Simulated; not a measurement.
Li₂BrF as one 4-atom ordering (P4/mmm) on the rocksalt lattice, relaxed with r2SCAN: 9 runs, each a construction of maximally localised Wannier functions. Space group P4/mmm (No. 123), tetragonal; a = 3.552 Å, c = 4.823 Å in the conventional setting, 15.22 Å³ an atom. F is surrounded by 6 Li at 2.41–2.51 Å; Li is surrounded by 2 F at 2.41 Å and 4 Br at 2.51 Å; Br is surrounded by 6 Li at 2.41–2.51 Å; Li is surrounded by 2 Br at 2.41 Å and 4 F at 2.51 Å. The calculation is spin-unpolarised, and the structure need not be a phase that has been made.

```
CELL_PARAMETERS angstrom
3.55246 0.00000 0.00000
0.00000 3.55246 0.00000
0.00000 0.00000 4.82329
ATOMIC_POSITIONS crystal
F 0.00000 0.00000 0.00000
Li 0.00000 0.00000 0.50000
Br 0.50000 0.50000 0.50000
Li 0.50000 0.50000 0.00000
```

Windows count from the top of the filled bands; a dash means that no such window was set (without an outer window there is no disentanglement). Rows marked drawn have settings drawn at random (some not listed).

```csv
functional,SCF mesh,trial orbitals,functions,mesh,window (eV),frozen (eV),settings,Ω total (Å²),Ω invariant (Å²),largest spread (Å²),least projectability,"interpolation miss of the model's filled bands (eV, to the nearest computed level)"
PBE,6×6×4,"F s, F p, Br s, Br p",8,6×6×4,–,–,chosen,6.84,5.57,1.21,0.96,0.007
PBE,6×6×4,"F s, F p, Br s, Br p",8,4×4×2,–,–,chosen,6.51,5.27,1.14,0.96,0.046
PBE,6×6×4,"F s, F p, Br s, Br p",8,6×6×6,–,–,chosen,6.87,5.60,1.22,0.96,0.007
r2SCAN,6×6×4,"F p, Br p",6,6×6×4,–,–,chosen,6.59,6.58,1.56,0.96,0.006
HSE06,6×6×4,"F s, F p, Br s, Br p",8,6×6×4,–,–,chosen,6.66,5.39,1.19,0.97,–
HSE06,6×6×4,"F p, Br p",6,6×6×4,–,–,chosen,6.58,6.57,1.57,0.96,–
```

Task: Estimate from these rows what the further settings give.
```tsv
functional	SCF mesh	trial orbitals	functions	mesh	window (eV)	frozen (eV)	settings
r2SCAN	6×6×4	F s, F p, Br s, Br p	8	6×6×4	–	–	chosen
PBE	6×6×4	F p, Br p	6	6×6×4	–	–	chosen
PBE	6×6×4	F p, Br p (plain search)	6	6×6×4	–	–	drawn
```

Result:
```json
{"functional": "r2SCAN", "SCF mesh": "6×6×4", "trial orbitals": "F s, F p, Br s, Br p", "functions": "8", "mesh": "6×6×4", "window (eV)": "–", "frozen (eV)": "–", "settings": "chosen", "Ω total (Å²)": "6.68", "Ω invariant (Å²)": "5.41", "largest spread (Å²)": "1.18", "least projectability": "0.97", "interpolation miss of the model's filled bands (eV, to the nearest computed level)": "0.006"}
{"functional": "PBE", "SCF mesh": "6×6×4", "trial orbitals": "F p, Br p", "functions": "6", "mesh": "6×6×4", "window (eV)": "–", "frozen (eV)": "–", "settings": "chosen", "Ω total (Å²)": "6.75", "Ω invariant (Å²)": "6.74", "largest spread (Å²)": "1.60", "least projectability": "0.96", "interpolation miss of the model's filled bands (eV, to the nearest computed level)": "0.007"}
{"functional": "PBE", "SCF mesh": "6×6×4", "trial orbitals": "F p, Br p (plain search)", "functions": "6", "mesh": "6×6×4", "window (eV)": "–", "frozen (eV)": "–", "settings": "drawn", "Ω total (Å²)": "6.75", "Ω invariant (Å²)": "6.74", "largest spread (Å²)": "1.60", "least projectability": "0.96", "interpolation miss of the model's filled bands (eV, to the nearest computed level)": "0.007"}
```

For F s, F p, Br s, Br p with PBE the spread goes 6.51 Å² (4×4×2), 6.84 Å² (6×6×4), 6.87 Å² (6×6×6): finite differences on a coarse mesh understate it.

Spin-orbit coupling is left out.

Timing: 9 timed runs behind this (inputs of 4 atoms) needed 1.5 s to 2.3 min of wall time each (median 2.4 s), on 4 threads of Arm Neoverse V1. Launch command: `dft run input.yaml --threads 4 --pin off --max-ram 3686MiB --backend cpu --events-out ev --progress --plain --runs-dir out`. The hosts were shared, and the program was a development build.
